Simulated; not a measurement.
## Pressure against volume in Be3Te

It was reached by relaxing an invented guess, and it needn't be the stable form of this composition.

Method: DFT PBE, scalar-relativistic, plane waves, PAW. Settings of the last relaxation (12-atom cell): 420 eV, 12×12×4 k points, Gaussian smearing of 0.10 eV, no spin polarisation.

```xyz
12
Lattice="3.9067 0.0000 0.0000 -1.9534 3.3833 0.0000 0.0000 0.0000 13.8421" Properties=species:S:1:pos:R:3 pbc="T T T"
Be    1.9534    1.1278    0.0812
Be    2.5879    2.2230   11.9479
Be    0.6876    1.1297   11.9479
Be    2.5846    0.0307   11.9479
Be   -0.6380    1.1231   10.1612
Be   -0.6617    3.3742   10.1612
Be    1.2997    2.2693   10.1612
Be    0.0000    2.2556    6.8055
Be    0.0000    0.0000    3.5132
Te    1.9534    1.1278    7.6968
Te    0.0000    0.0000    1.0663
Te    0.0000    2.2556    4.3728
```

The cell was set to several volumes, with shape and atoms relaxed at each where symmetry leaves them free. Pressure is positive in compression, and energies count from the lowest row. No row has a gap on its mesh.

| row | V (Å³/atom) | P (GPa) | ΔE (meV/atom) |
| --- | --- | --- | --- |
| 1 | 13.417 | 11.01 | 56.3 |
| 2 | 13.875 | ? | ? |
| 3 | 14.332 | 4.65 | 12.6 |
| 4 | 14.789 | 2.14 | 3.0 |
| 5 | 15.247 | -0.01 | 0.0 |
| 6 | 15.704 | -1.84 | 2.7 |
| 7 | 16.162 | -3.38 | 10.2 |
| 8 | 16.771 | -5.04 | 26.4 |

**Question.** Find B = −V·ΔP/ΔV from rows 4 and 6 and from rows 1 and 3, and from the two its slope B′ and its value B0 at zero pressure.

**Answer.** Rows 4 and 6 give −(14.789 + 15.704)/2 × (-1.84 − (2.14))/(15.704 − 14.789) = 66.3 GPa at a mean pressure of 0.15 GPa. Rows 1 and 3 give −(13.417 + 14.332)/2 × (4.65 − (11.01))/(14.332 − 13.417) = 96.4 GPa at a mean pressure of 7.83 GPa. So B′ = (96.4 − 66.3)/(7.83 − (0.15)) = 3.92 and B0 = 66.3 − 3.92 × (0.15) = 65.7 GPa. A third-order Birch–Murnaghan fit to all the energies gives B0 = 65.6 GPa and B′ = 4.3.

**Question.** Estimate the pressure and energy of row 2.

**Answer.** From row 5, V0 = 15.247 × (1 + (-0.01)/65.7) = 15.245 Å³/atom. Murnaghan's form P = (B0/B′)·[(V0/V)^B′ − 1] gives (65.7/3.92) × [(15.245/13.875)^3.92 − 1] = 7.48 GPa; the computed pressure is 7.58 GPa, so the estimate is off by -0.10 GPa. The work of compression from row 3, with the mean of the two pressures, gives ΔE = 12.6 + (7.48 + 4.65)/2 × (14.332 − 13.875)/160.2 × 1000 = 29.9 meV/atom (1 eV/Å³ = 160.2 GPa); the computed value is 29.9 meV/atom.

These runs have no spin–orbit coupling, which can matter for Te. The zero gap may come from the functional, which often closes small gaps, or the cell may be a true semimetal. All volumes keep the k mesh of the relaxed cell. A later test with randomly moved atoms came back to the same energy, though modes that don't fit the test's cell weren't probed.

Wall times with 12 atoms in the input, where recorded: PBE cell relaxation (2 runs), 44 s to 5.2 min each; PBE fixed-volume relaxation (7 runs), 5.4 to 7.5 min each. They ran on one thread of Arm Neoverse V2. Launch command: `dft run input.yaml --threads 1 --pin off --max-ram 2560MiB --backend cpu --events-out ev --progress --plain --runs-dir out`. This isn't a like-for-like benchmark. The hosts were shared, so the times are rough. The program was a development build.
